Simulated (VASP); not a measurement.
# BeTe (Imm2) in VASP: band structure with LDA

Aim: the band structure of BeTe with LDA.

All numbers are computed with VASP 6.6.1; they aren't measurements. Logs are shortened: lines on timing, memory, paths and dates and some standing lists are left out, and cuts for length are marked.

## Step 1: Starting point

The structure is orthorhombic, space group Imm2 (No. 44). Conventional cell: a = 3.900 Å, b = 4.009 Å, c = 5.669 Å, α = 90.00°, β = 90.00°, γ = 90.00°. Around Be (site symmetry mm2) lie 4 Te at 2.42 to 2.44 Å. Around Te (site symmetry mm2) lie 4 Be at 2.42 to 2.44 Å.

The cell comes from a database or a generator and needn't be the stable form of this composition.

## Step 2: Band structure, LDA

The input, INCAR:

```
PREC = Accurate
ENCUT = 520
EDIFF = 1E-7
ISMEAR = 0
SIGMA = 0.02
LREAL = F
LASPH = T
NELM = 60
ALGO = Normal
ISIF = 2
LWAVE = F
LCHARG = F
NBANDS = 16
```

The input, KPOINTS:

```
Automatic mesh
0
Gamma
  8 6 8
```

The input, POSCAR:

```
BeTe                                    
1.0
    4.0085076617      0.0000000000      0.0000000000
    0.0000000000      5.6688859000      0.0000000000
    0.0000000000      0.0000000000      3.8995405687
  Be              Te            
     2     2
Direct
     0.0000000000000000    0.9983878254906620    0.0000000000000000
     0.5000000000000000    0.4983878254906621    0.5000000000000000
     0.0000000000000000    0.2516121745093379    0.5000000000000000
     0.5000000000000000    0.7516121745093380    0.0000000000000000
```

The input, KPOINTS_OPT:

```
path GXSYGZURTZ,YT,UX,SR
15
line-mode
reciprocal
 0.0000000000  0.0000000000  0.0000000000  G
 0.0000000000  0.0000000000  0.5000000000  X

 0.0000000000  0.0000000000  0.5000000000  X
 0.5000000000  0.0000000000  0.5000000000  S

 0.5000000000  0.0000000000  0.5000000000  S
 0.5000000000  0.0000000000  0.0000000000  Y

 0.5000000000  0.0000000000  0.0000000000  Y
 0.0000000000  0.0000000000  0.0000000000  G

 0.0000000000  0.0000000000  0.0000000000  G
 0.0000000000  0.5000000000  0.0000000000  Z

 0.0000000000  0.5000000000  0.0000000000  Z
 0.0000000000  0.5000000000  0.5000000000  U

 0.0000000000  0.5000000000  0.5000000000  U
 0.5000000000  0.5000000000  0.5000000000  R

 0.5000000000  0.5000000000  0.5000000000  R
 0.5000000000  0.5000000000  0.0000000000  T

 0.5000000000  0.5000000000  0.0000000000  T
 0.0000000000  0.5000000000  0.0000000000  Z

 0.5000000000  0.0000000000  0.0000000000  Y
 0.5000000000  0.5000000000  0.0000000000  T

 0.0000000000  0.5000000000  0.5000000000  U
 0.0000000000  0.0000000000  0.5000000000  X

 0.5000000000  0.0000000000  0.5000000000  S
 0.5000000000  0.5000000000  0.5000000000  R
```

Potentials or basis: VASP PAW LDA potentials, release 64 (Be, Te).

The run is started by

```console
> cat potpaw_LDA.64/Be/POTCAR potpaw_LDA.64/Te/POTCAR > POTCAR
> mpirun -np 1 vasp_std > vasp.out
```

OUTCAR:

```text
PREC = Accurate
   ENCUT = 520
   EDIFF = 1E-7
   ISMEAR = 0
   LREAL = F
   LASPH = T
   NELM = 60
   ISIF = 2

 ion  position               nearest neighbor table
   1  0.000  0.998  0.000-   3 2.42   3 2.42   4 2.44   4 2.44
   2  0.500  0.498  0.500-   4 2.42   4 2.42   3 2.44   3 2.44
   3  0.000  0.252  0.500-   1 2.42   1 2.42   2 2.44   2 2.44
   4  0.500  0.752  0.000-   2 2.42   2 2.42   1 2.44   1 2.44

  LATTYP: Found a simple orthorhombic cell.
 ALAT       =     3.8995405687
 B/A-ratio  =     1.0279435721
 C/A-ratio  =     1.4537317410

  Lattice vectors:

 A1 = (   0.0000000000,   0.0000000000,   3.8995405687)
 A2 = (   4.0085076617,   0.0000000000,   0.0000000000)
 A3 = (   0.0000000000,   5.6688859000,   0.0000000000)

Analysis of symmetry for initial positions (statically):
=====================================================================
 Subroutine PRICEL returns following result:

  LATTYP: Found a body centered orthorhombic cell.
 ALAT       =     3.8995405687
 B/A-ratio  =     1.0279435721
 C/A-ratio  =     1.4537317410

  Lattice vectors:

 A1 = (  -2.0042538309,  -2.8344429500,  -1.9497702843)
 A2 = (   2.0042538309,  -2.8344429500,   1.9497702843)
 A3 = (  -2.0042538309,   2.8344429500,   1.9497702843)

   2 primitive cells build up your supercell.

 Routine SETGRP: Setting up the symmetry group for a
 simple orthorhombic supercell.

 Subroutine GETGRP returns: Found  4 space group operations
 (whereof  4 operations were pure point group operations)
 out of a pool of  8 trial point group operations.

The static configuration has the point symmetry C_2v.

Analysis of symmetry for dynamics (positions and initial velocities):
=====================================================================
 Subroutine PRICEL returns following result:

  LATTYP: Found a body centered orthorhombic cell.
 ALAT       =     3.8995405687
 B/A-ratio  =     1.0279435721
 C/A-ratio  =     1.4537317410

  Lattice vectors:

 A1 = (  -2.0042538309,  -2.8344429500,  -1.9497702843)
 A2 = (   2.0042538309,  -2.8344429500,   1.9497702843)
 A3 = (  -2.0042538309,   2.8344429500,   1.9497702843)

   2 primitive cells build up your supercell.

 Routine SETGRP: Setting up the symmetry group for a
[... 104 lines left out ...]
   ENCUT  =  520.0 eV  38.22 Ry    6.18 a.u.   7.45 10.54  7.25*2*pi/ulx,y,z
   NELM   =     60;   NELMIN=  2; NELMDL= -5     # of ELM steps
   EDIFF  = 0.1E-06   stopping-criterion for ELM
   LREAL  =      F    real-space projection
   EDIFFG = 0.1E-05   stopping-criterion for IOM
   NSW    =      0    number of steps for IOM
   IBRION =     -1    ionic relax: 0-MD 1-quasi-New 2-CG
   NFREE  =      0    steps in history (QN), initial steepest desc. (CG)
   ISIF   =      2    stress and relaxation
   ISYM   =      2    0-nonsym 1-usesym 2-fastsym
   POTIM  = 0.5000    time-step for ionic-motion
   TEBEG  =    0.0;   TEEND  =   0.0 temperature during run
   PSTRESS=    0.0 pullay stress
   NELECT =      16.0000    total number of electrons
   NUPDOWN=      -1.0000    fix difference up-down
   EMIN   =  10.00;   EMAX   =-10.00  energy-range for DOS
   EFERMI =   0.00;   METHOD = LEGACY
   ISMEAR =     0;   SIGMA  =   0.02  broadening in eV -4-tet -1-fermi 0-gaus
   EFERMI_NEDOS =   21; number of points for ismear=-14 and -15
   IALGO  =     38    algorithm
   IMIX   =      4    mixing-type and parameters
     AMIX     =   0.40;   BMIX     =  1.00
     AMIX_MAG =   1.60;   BMIX_MAG =  1.00
  volume/ion in A,a.u.               =      22.15       149.50
  Fermi-wavevector in a.u.,A,eV,Ry     =   0.925302  1.748567 11.649089  0.856184
  Thomas-Fermi vector in A             =   2.051142
   LORBIT       =      0    0 simple, 1 ext, 2 COOP (PROOUT), +10 PAW based schemes
   GGA     = CA    functional components
   LHFCALC =     F    Hartree Fock is set to
   AEXX    =    0.0000 exact exchange contribution
   IVDW    =     0    specifies the selected vdW correction
   LEPSILON=     F    determine dielectric tensor
   LRPA    =     F    only Hartree local field effects (RPA)
 non-spin polarized calculation
 Gauss-broadening in eV      SIGMA  =   0.02
  energy-cutoff  :      520.00
  volume of cell :       88.61
 maximum number of plane-waves:      2417
 NGX is ok and might be reduce to    30
   NGX = 15   NGY = 21   NGZ = 15

 number of electron      16.0000000 magnetization

 Free energy of the ion-electron system (eV)
  ---------------------------------------------------
  ext. energy  EPLUGINS =         0.00000000
  ---------------------------------------------------
  free energy    TOTEN  =       -17.42682790 eV

  energy without entropy =      -17.42682790  energy(sigma->0) =      -17.42682790

 E-fermi :   5.2816     XC(G=0):  -9.3009

 val. band max:        5.1732898675   @ k =   0.0000   0.0000   0.0000
 cond. band min:       6.8524190252   @ k =   0.5000   0.0000   0.5000
 fundamental gap:      1.6791291577
 Fermi energy:         5.2816374320

 k-point     1 :       0.0000    0.0000    0.0000
  band No.  band energies     occupation
      1      -7.3392      2.00000
      2      -5.5354      2.00000
      3      -0.1404      2.00000
      4       2.2647      2.00000
      5       2.5859      2.00000
      6       4.9484      2.00000
[... 433 lines left out ...]
      3       0.3979      2.00000
      4       1.1753      2.00000
      5       1.4374      2.00000
      6       2.6839      2.00000
[... 8 lines left out ...]
     15      11.2845      0.00000
     16      12.4154      0.00000

 [... further k-points ...]

------------------------ aborting loop because EDIFF is reached ----------------------------------------

  FORCE on cell =-STRESS in cart. coord.  units (eV):
  Direction    XX          YY          ZZ          XY          YZ          ZX
  --------------------------------------------------------------------------------------
  -------------------------------------------------------------------------------------
  Total       -1.5825798     -1.3090670     -0.0144207      0.0000000      0.0000000      0.0000000
  in kB      -28.6142464    -23.6689279     -0.2607368      0.0000000      0.0000000      0.0000000
  external PRESSURE =     -17.5146371 kB  Pullay stress =       0.0000000 kB

 VOLUME and BASIS-vectors are now :
 -----------------------------------------------------------------------------
  energy-cutoff  :      520.00
  volume of cell :       88.61
      direct lattice vectors                 reciprocal lattice vectors
     4.008507662  0.000000000  0.000000000     0.249469400  0.000000000  0.000000000
     0.000000000  5.668885900  0.000000000     0.000000000  0.176401504  0.000000000
     0.000000000  0.000000000  3.899540569     0.000000000  0.000000000  0.256440466

 POSITION                                       TOTAL-FORCE (eV/Angst)
 -----------------------------------------------------------------------------------
      0.00000      5.65975      0.00000         0.000000      0.001099      0.000000
      2.00425      2.82530      1.94977         0.000000      0.001099      0.000000
      0.00000      1.42636      1.94977        -0.000000     -0.001099      0.000000
      2.00425      4.26080      0.00000        -0.000000     -0.001099      0.000000
 -----------------------------------------------------------------------------------
    total drift:                               -0.000000     -0.000268     -0.000000

  FREE ENERGIE OF THE ION-ELECTRON SYSTEM (eV)
  ---------------------------------------------------
  free  energy   TOTEN  =       -17.4268278977 eV

  energy  without entropy=      -17.4268278977  energy(sigma->0) =      -17.42682790
```

OSZICAR:

```text
N       E                     dE             d eps       ncg     rms          rms(c)
DAV:   1     0.489390996311E+02    0.48939E+02   -0.59740E+03  3200   0.820E+02
DAV:   2    -0.139718666519E+02   -0.62911E+02   -0.57114E+02  4504   0.122E+02
DAV:   3    -0.177405944717E+02   -0.37687E+01   -0.37461E+01  4424   0.321E+01
[... 23 lines left out ...]
DAV:   1     0.141614294043E+05   -0.31668E+05     2560
DAV:   2     0.922714606417E+04   -0.49343E+04     3624
DAV:   3     0.893690149502E+04   -0.29024E+03     3336
DAV:   4     0.893244227908E+04   -0.44592E+01     3256
DAV:   5     0.893237572388E+04   -0.66555E-01     3296
DAV:   6     0.893237300088E+04   -0.27230E-02     3448
DAV:   7     0.893237291458E+04   -0.86299E-04     3200
DAV:   8     0.893237291024E+04   -0.43356E-05     2576
DAV:   9     0.893237291003E+04   -0.21100E-06     2120
DAV:  10     0.893237291002E+04   -0.12364E-07     1520
```

stdout:

```text
POSCAR found type information on POSCAR BeTe
 POSCAR found :  2 types and       4 ions
 scaLAPACK will be used
 LDA part: xc-table for (Slater(with rela. corr.)+CA(PZ))
 , standard interpolation
 POSCAR, INCAR and KPOINTS ok, starting setup
 FFT: planning ... GRIDC
 FFT: planning ... GRID_SOFT
 FFT: planning ... GRID
 WAVECAR not read
 entering main loop
 Start KPOINTS_OPT (optional k-point list driver)
k-point batch [1-100\180]
k-point batch [101-180\180]
```

Run time: 3.5 min. Hardware: 1 thread of AMD EPYC 7R13 (Zen 3), shared host; peak memory 0.3 GiB.

Results:

| Quantity | Value |
| --- | --- |
| Free energy | -17.4268 eV |
| Pressure | -1.8 GPa |
| Band gap on the k mesh | 1.68 eV |
| Band gap along the path | 1.68 eV |

Levels at the corners of the path, in eV from the valence-band top:
```csv
point,band 5,band 6,band 7,band 8,band 9,band 10,band 11,band 12
Γ,-2.59,-0.22,-0.20,0.00,1.73,2.62,3.30,3.32
X,-3.34,-3.34,-1.40,-1.40,3.52,3.52,5.28,5.28
X,-3.34,-3.34,-1.40,-1.40,3.52,3.52,5.28,5.28
S,-2.86,-2.86,-2.83,-2.83,1.68,1.68,2.46,2.46
S,-2.86,-2.86,-2.83,-2.83,1.68,1.68,2.46,2.46
Y,-3.42,-3.42,-1.18,-1.18,3.78,3.78,5.43,5.43
Y,-3.42,-3.42,-1.18,-1.18,3.78,3.78,5.43,5.43
Γ,-2.59,-0.22,-0.20,0.00,1.73,2.62,3.30,3.32
Γ,-2.59,-0.22,-0.20,0.00,1.73,2.62,3.30,3.32
Z,-1.94,-1.94,-1.64,-1.64,2.44,2.44,4.22,4.22
Z,-1.94,-1.94,-1.64,-1.64,2.44,2.44,4.22,4.22
U,-1.38,-1.38,-1.33,-1.33,2.82,2.82,4.35,4.35
U,-1.38,-1.38,-1.33,-1.33,2.82,2.82,4.35,4.35
R,-3.90,-3.90,-3.39,-3.39,4.95,4.95,5.22,5.22
R,-3.90,-3.90,-3.39,-3.39,4.95,4.95,5.22,5.22
T,-1.31,-1.31,-1.11,-1.11,3.02,3.02,4.40,4.40
T,-1.31,-1.31,-1.11,-1.11,3.02,3.02,4.40,4.40
Z,-1.94,-1.94,-1.64,-1.64,2.44,2.44,4.22,4.22
Y,-3.42,-3.42,-1.18,-1.18,3.78,3.78,5.43,5.43
T,-1.31,-1.31,-1.11,-1.11,3.02,3.02,4.40,4.40
U,-1.38,-1.38,-1.33,-1.33,2.82,2.82,4.35,4.35
X,-3.34,-3.34,-1.40,-1.40,3.52,3.52,5.28,5.28
S,-2.86,-2.86,-2.83,-2.83,1.68,1.68,2.46,2.46
R,-3.90,-3.90,-3.39,-3.39,4.95,4.95,5.22,5.22
```

Caveat: spin-orbit coupling is left out, which moves the levels of the heavy elements.
